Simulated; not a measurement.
Method: DFT PBE, scalar-relativistic, plane waves, PAW. All cells share a 420 eV cutoff and Γ-centred k meshes spaced at most about 0.3 Å⁻¹ (about 0.25 or finer for metals, 2π included). No spin polarisation in the final relaxations.

These are static total energies at zero pressure.

Two forms of SiC were relaxed alike.

1.

```yaml
crystal:
  lattice:
    - [3.08490, 0.00000, 0.00000]
    - [-1.54245, 2.67160, 0.00000]
    - [0.00000, 0.00000, 7.06155]
  atoms:
    - { symbol: Si, position: [0.00000, 0.50000, 0.33333] }
    - { symbol: Si, position: [0.50000, 0.00000, 0.00000] }
    - { symbol: Si, position: [0.50000, 0.50000, 0.66667] }
    - { symbol: C, position: [0.50000, 0.50000, 0.16667] }
    - { symbol: C, position: [0.00000, 0.50000, 0.83333] }
    - { symbol: C, position: [0.50000, 0.00000, 0.50000] }
```

2.

```yaml
crystal:
  lattice:
    - [1.93470, -4.83923, 0.00000]
    - [1.93470, 4.83923, 0.00000]
    - [0.00000, 0.00000, 3.16123]
  atoms:
    - { symbol: Si, position: [0.17738, 0.82262, 0.00000] }
    - { symbol: Si, position: [0.82262, 0.17738, 0.00000] }
    - { symbol: C, position: [0.07085, 0.92915, 0.50000] }
    - { symbol: C, position: [0.92915, 0.07085, 0.50000] }
```

Task: Which would you expect to be lower, and how large is the difference?

Result: Cell 2 is lower, by 37 meV/atom. Cell 1 has space group P6_422 (No. 181), 9.7 Å³/atom and a gap of 0.87 eV on its mesh; cell 2 has space group Cmmm (No. 65), 14.8 Å³/atom and no gap. Counting C atoms around Si (those within 1.25 times the shortest such distance or 1.15 times the sum of covalent radii), cell 1 has Si 4 and cell 2 has Si 2. Cell 2 holds Si–Si chains (shortest 2.39 Å) and C–C pairs (shortest 1.37 Å); in cell 1 the shortest Si–Si distance is 2.81 Å, near bonding range too and the shortest C–C distance is 2.81 Å. The lower one is the more open, so pressure narrows the difference. Even the lower one lies +0.33 eV/atom against the reference forms of the elements (uncorrected), so neither is stable at this level. Both come from invented guesses. The part of the Crystallography Open Database at hand lists SiC in space groups No. 36, 156, 160, 186, 216; no cell shown has one of them.

Kohn–Sham gaps at this level usually fall short of measured ones. The zero gap of Cmmm may come from the functional, which often closes small gaps, or the cell may be a true semimetal. With atoms moved at random, P6_422 came back. Other cells relaxed within their symmetry can be saddle points.

Time and hardware: of two of the runs behind this (PBE cell relaxation; inputs of 4 to 6 atoms), the shorter needed 72 s of wall time and the longer 3.5 min, on one thread of Intel Xeon at 2.5 GHz (Skylake/Cascade Lake). Launch command: `dft run input.yaml --threads 1 --pin off --max-ram 2560MiB --backend cpu --events-out ev --progress --plain --runs-dir out`. The hosts were shared, and the program was a development build.
